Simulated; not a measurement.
Runs of the program on AgAu. It takes space group P4/mmm (No. 123, tetragonal). The conventional cell has a = 3.057 Å, b = 3.057 Å, c = 4.295 Å, α = 90.00°, β = 90.00°, γ = 90.00°. Ag (site symmetry 4/mmm) is surrounded by 8 Au at 3.05 Å and 4 Ag at 3.06 Å. Around Au (site symmetry 4/mmm) lie 8 Ag at 3.05 Å and 4 Au at 3.06 Å. The cell was built by a generator and needn't be a form met in nature.

```tsv
task	level	cell	cutoff (eV)	points for each segment of the path	gap on the mesh (eV)	pressure (GPa)	relaxed volume (Å³/atom)
relaxation of cell and atoms	HSE03	relaxed	420	-	none	0.0	(a)
relaxation of cell and atoms	PBEsol0	relaxed	420	-	none	0.0	16.85
single point	PBEsol0	as given	420	-	none	(b)	-
single point	HF	as given	420	-	none	2.1	-
band structure	HSE03	as given	420	4	none	(c)	-
relaxation of cell and atoms	HF	relaxed	420	-	none	0.0	20.78
band structure	HSEsol	as given	420	4	none	-14.4	-
single point	r2SCANh	as given	500	-	none	-11.9	-
```

Alike in all rows: potentials or basis built-in PAW; no spin polarisation; k mesh 5 × 5 × 3; smearing fermi-dirac 0.05 eV; the mesh is coarse, so values aren't converged.

Question: Estimate the missing entries.

Answer: (a) 17.62; (b) -14.6; (c) -10.2.

Caveats: all runs use coarse meshes; the PAW data sets come from PBE, with cores solved anew for the run's functional, which leaves a small shift of forces and pressure; the thresholds are loose for stress (some runs); the plane-wave basis is chosen anew once the cell has moved, so the energies of steps on either side of that aren't comparable (some runs); spin-orbit coupling is left out, which moves the levels of the heavy elements (some runs); the volume moved by over 15 % (some runs).

A k mesh can miss the band edges, and the runs leave out spin-orbit coupling on Ag, Au.

A gap of «none» marks a metal or a gap under the smearing width.

Timing: 8 timed runs behind this (inputs of 2 atoms) took 11 s to 3.4 min of wall time each (median 33 s), on 2 threads of various AMD EPYC and Intel Xeon processors, plus one NVIDIA H100 GPU for 6 of the runs. Of these: HF single point, 11 s on one NVIDIA H100 GPU, with 2 threads; r2SCANh single point, 24 s on 2 threads; PBEsol0 cell relaxation, 87 s on one NVIDIA H100 GPU, with 2 threads; HSEsol band structure, 3.4 min on 2 threads. This isn't a like-for-like benchmark. The hosts were shared, and the program was a development build.
